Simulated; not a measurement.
This is a relaxation of cell and atoms with the program on GaAs, 4H polytype; the level of theory is PBE. The start is a rough guess from atomic radii.

```yaml
crystal:
  lattice:
    - [3.8811348478, 0.0, 0.0]
    - [-1.9405674239, 3.3611613737, 0.0]
    - [0.0, 0.0, 12.6757864129]
  atoms:
    - { symbol: Ga, position: [0.0, 0.0, 0.0] }
    - { symbol: Ga, position: [0.3333333333, 0.6666666667, 0.25] }
    - { symbol: Ga, position: [0.0, 0.0, 0.5] }
    - { symbol: Ga, position: [0.6666666667, 0.3333333333, 0.75] }
    - { symbol: As, position: [0.0, 0.0, 0.1875] }
    - { symbol: As, position: [0.3333333333, 0.6666666667, 0.4375] }
    - { symbol: As, position: [0.0, 0.0, 0.6875] }
    - { symbol: As, position: [0.6666666667, 0.3333333333, 0.9375] }
kpoints:
  mp_grid: { grid: [12, 12, 2] }
hamiltonian:
  xc: pbe
scf:
  occupations: { method: fermi_dirac, width: 0.02 }
relax:
  f_tol: 0.005
  cell: {}
```

The trajectory has 6 recorded frames, each with fractional positions and then forces in eV/Å along x, y and z. Some frames, the last among them, repeat a geometry solved again on a basis re-selected at its cell; pressure is positive in compression.

Step 1: energy 0.0 meV/atom from step 1, largest force component 0.090 eV/Å, pressure +11.42 GPa; a = 3.881 Å, b = 3.881 Å, c = 12.676 Å, α = 90.00°, β = 90.00°, γ = 120.00°
```
Ga 0.0000 0.0000 0.0000     0.000   0.000   0.057
Ga 0.3333 0.6667 0.2500     0.000   0.000  -0.065
Ga 0.0000 0.0000 0.5000     0.000   0.000   0.057
Ga 0.6667 0.3333 0.7500     0.000   0.000  -0.065
As 0.0000 0.0000 0.1875     0.000   0.000  -0.082
As 0.3333 0.6667 0.4375     0.000   0.000   0.090
As 0.0000 0.0000 0.6875     0.000   0.000  -0.082
As 0.6667 0.3333 0.9375     0.000   0.000   0.090
```

Step 2: energy -89.7 meV/atom from step 1, largest force component 0.037 eV/Å, pressure +2.05 GPa; a = 4.009 Å, b = 4.009 Å, c = 13.196 Å, α = 90.00°, β = 90.00°, γ = 120.00°
```
Ga 0.0000 0.0000 0.0006     0.000   0.000  -0.024
Ga 0.3333 0.6667 0.2502     0.000   0.000  -0.037
Ga 0.0000 0.0000 0.5006     0.000   0.000  -0.024
Ga 0.6667 0.3333 0.7502     0.000   0.000  -0.037
As 0.0000 0.0000 0.1867     0.000   0.000   0.030
As 0.3333 0.6667 0.4375     0.000   0.000   0.031
As 0.0000 0.0000 0.6867     0.000   0.000   0.030
As 0.6667 0.3333 0.9375     0.000   0.000   0.031
```

Step 3: energy -94.0 meV/atom from step 1, largest force component 0.022 eV/Å, pressure +0.39 GPa; a = 4.051 Å, b = 4.051 Å, c = 13.246 Å, α = 90.00°, β = 90.00°, γ = 120.00°
```
Ga 0.0000 0.0000 0.0002     0.000   0.000   0.017
Ga 0.3333 0.6667 0.2497     0.000   0.000   0.012
Ga 0.0000 0.0000 0.5002     0.000   0.000   0.017
Ga 0.6667 0.3333 0.7497     0.000   0.000   0.012
As 0.0000 0.0000 0.1872     0.000   0.000  -0.022
As 0.3333 0.6667 0.4379     0.000   0.000  -0.007
As 0.0000 0.0000 0.6872     0.000   0.000  -0.022
As 0.6667 0.3333 0.9379     0.000   0.000  -0.007
```

Step 4: energy -94.2 meV/atom from step 1, largest force component 0.011 eV/Å, pressure -0.01 GPa; a = 4.053 Å, b = 4.053 Å, c = 13.319 Å, α = 90.00°, β = 90.00°, γ = 120.00°
```
Ga 0.0000 0.0000 0.0005     0.000   0.000  -0.009
Ga 0.3333 0.6667 0.2500     0.000   0.000  -0.010
Ga 0.0000 0.0000 0.5005     0.000   0.000  -0.009
Ga 0.6667 0.3333 0.7500     0.000   0.000  -0.010
As 0.0000 0.0000 0.1869     0.000   0.000   0.011
As 0.3333 0.6667 0.4377     0.000   0.000   0.008
As 0.0000 0.0000 0.6869     0.000   0.000   0.011
As 0.6667 0.3333 0.9377     0.000   0.000   0.008
```

Step 5: energy -94.2 meV/atom from step 1, largest force component 0.003 eV/Å, pressure 0.00 GPa; a = 4.055 Å, b = 4.055 Å, c = 13.306 Å, α = 90.00°, β = 90.00°, γ = 120.00°
```
Ga 0.0000 0.0000 0.0004     0.000   0.000   0.002
Ga 0.3333 0.6667 0.2499     0.000   0.000   0.003
Ga 0.0000 0.0000 0.5004     0.000   0.000   0.002
Ga 0.6667 0.3333 0.7499     0.000   0.000   0.003
As 0.0000 0.0000 0.1870     0.000   0.000  -0.002
As 0.3333 0.6667 0.4378     0.000   0.000  -0.003
As 0.0000 0.0000 0.6870     0.000   0.000  -0.002
As 0.6667 0.3333 0.9378     0.000   0.000  -0.003
```

Step 6: energy -95.0 meV/atom from step 1, largest force component 0.003 eV/Å, pressure +0.03 GPa; a = 4.055 Å, b = 4.055 Å, c = 13.306 Å, α = 90.00°, β = 90.00°, γ = 120.00°
```
Ga 0.0000 0.0000 0.0004     0.000   0.000   0.002
Ga 0.3333 0.6667 0.2499     0.000   0.000   0.003
Ga 0.0000 0.0000 0.5004     0.000   0.000   0.002
Ga 0.6667 0.3333 0.7499     0.000   0.000   0.003
As 0.0000 0.0000 0.1870     0.000   0.000  -0.002
As 0.3333 0.6667 0.4378     0.000   0.000  -0.003
As 0.0000 0.0000 0.6870     0.000   0.000  -0.002
As 0.6667 0.3333 0.9378     0.000   0.000  -0.003
```

The walk took 5 steps, besides SCFs solved again on a fresh basis, and changed the volume by +14.6 %. The last SCF, on a fresh basis, lies 95.0 meV an atom below the first. Final cell: it is hexagonal, P6_3mc (No. 186); conventional cell a = 4.055 Å, c = 13.306 Å, 23.68 Å³ an atom. Ga has 4 As at 2.48 Å; Ga has 4 As at 2.49–2.50 Å; As has 4 Ga at 2.48–2.49 Å; As has 4 Ga at 2.48–2.50 Å.

Run as `dft run input.yaml --threads 2 --pin off --max-ram 20275MiB --backend cpu --events-out ev --progress --plain --runs-dir out`. Wall time 71 s on 2 threads of AMD EPYC 7R13 Processor (Zen 3) (shared host), load about 2.2 per core; peak host memory 0.91 GiB.

No spin polarisation and no zero-point or thermal motion; the cell was built from a prototype and may be hypothetical.
